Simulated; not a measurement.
Nb2GeN4: from a trial structure to a relaxed crystal

Computed with DFT PBE, scalar-relativistic, plane waves, PAW. Cutoff 420 eV, Γ-centred k mesh, Gaussian smearing, no spin polarisation in the final step.

Nb2GeN4 was placed on the sites of a reported Cu2HgI4 cell (P-42m, No. 111), with Ge in place of Hg, Nb in place of Cu, N in place of I, at a guessed volume.

```xyz
7
Lattice="4.3347 0.0000 0.0000 0.0000 4.3347 0.0000 0.0000 0.0000 4.3739" Properties=species:S:1:pos:R:3 pbc="T T T"
Nb    0.0000    2.1673    2.1869
Nb    2.1673    0.0000    2.1869
Ge    0.0000    0.0000    0.0000
N     1.1053    1.1053    1.2028
N     1.1053    3.2293    3.1711
N     3.2293    3.2293    1.2028
N     3.2293    1.1053    3.1711
```

Cell and atoms relax at zero pressure; the relaxation can't lower the symmetry of the start. After a coarse first stage the cell is made exact in the group found at 0.06 Å.

Energies over the elements count from the elements' standard structures at the same level (N₂ as a molecule), with no empirical corrections.

Question: What does it relax into?

Answer: It keeps P-42m (No. 111). Conventional cell: a = 4.652 Å, c = 4.737 Å. Nb has 4 N at 2.01 Å; Ge has 4 N at 1.92 Å; N has 1 Ge at 1.92 Å and 2 Nb at 2.01 Å.

```xyz
7
Lattice="4.6517 0.0000 0.0000 0.0000 4.6517 0.0000 0.0000 0.0000 4.7365" Properties=species:S:1:pos:R:3 pbc="T T T"
Nb    0.0000    2.3259    2.3683
Nb    2.3259    0.0000    2.3683
Ge    0.0000    0.0000    0.0000
N     1.0418    1.0418    1.2316
N     1.0418    3.6099    3.5049
N     3.6099    3.6099    1.2316
N     3.6099    1.0418    3.5049
```

Question: What are its volume, energy, density and gap?

Answer: The volume per atom is 14.64 Å³. The density is 5.10 g/cm³ and the energy over the elements is -0.25 eV/atom. The gap on the 8×8×8 mesh is 0 eV (a metal).

The final run used a 8×8×8 mesh on its 7-atom cell and 0.10 eV smearing. The k mesh leaves about 4 meV/atom of noise in metals. Symmetry constrained the relaxation, so the result can be a saddle point.

Cost: 3 runs of about 0.92 core-minutes in all, on AMD EPYC 9R45 (Zen 5) (shared hosts).